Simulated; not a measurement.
SbTeS: phonons across the zone

Level of theory: DFT PBE, scalar-relativistic, plane waves, PAW. Plane waves to 420 eV; Γ-centred k mesh 12×12×8; Fermi-Dirac smearing of 0.15 eV. No spin polarisation. Phonons by linear response, acoustic sum rule imposed.

The cell, relaxed at this level:
```
Sb Te S
1.0
     3.93572    0.00000    0.00000
    -1.96786    3.40843    0.00000
     0.00000    0.00000    6.64160
Sb Te S
1 1 1
Direct
  0.66667 0.33333 0.31209
  0.00000 0.00000 0.60355
  0.33333 0.66667 0.08436
```

The cell was found from a structure generator's guess, not taken from experiment. In a metal, frequencies and elastic constants depend on the k mesh and the smearing, soft modes and shear constants most. Some empty bands missed the eigensolver's threshold. Spin–orbit coupling is left out, which matters for heavy elements. The q mesh is coarse, so values between its points are rough. No dispersion correction is applied, so modes and constants that involve weak contacts between layers, chains or molecules come out too soft.

Force constants from linear response on a 2×2×1 q mesh.

Task: Is the structure dynamically stable on this mesh?

Result: Yes, on this mesh: no mode is imaginary. Between the mesh points the interpolation dips to 13i cm⁻¹.

Task: Give the frequencies (cm⁻¹; i marks imaginary ones) at the irreducible q points, in fractions of the reciprocal vectors.

Result:
```csv
q,star,frequencies
0.000 0.000 0.000,1,0 0 0 82 82 120 136 136 247
0.000 -0.500 0.000,3,46 53 69 82 83 122 130 148 211
```
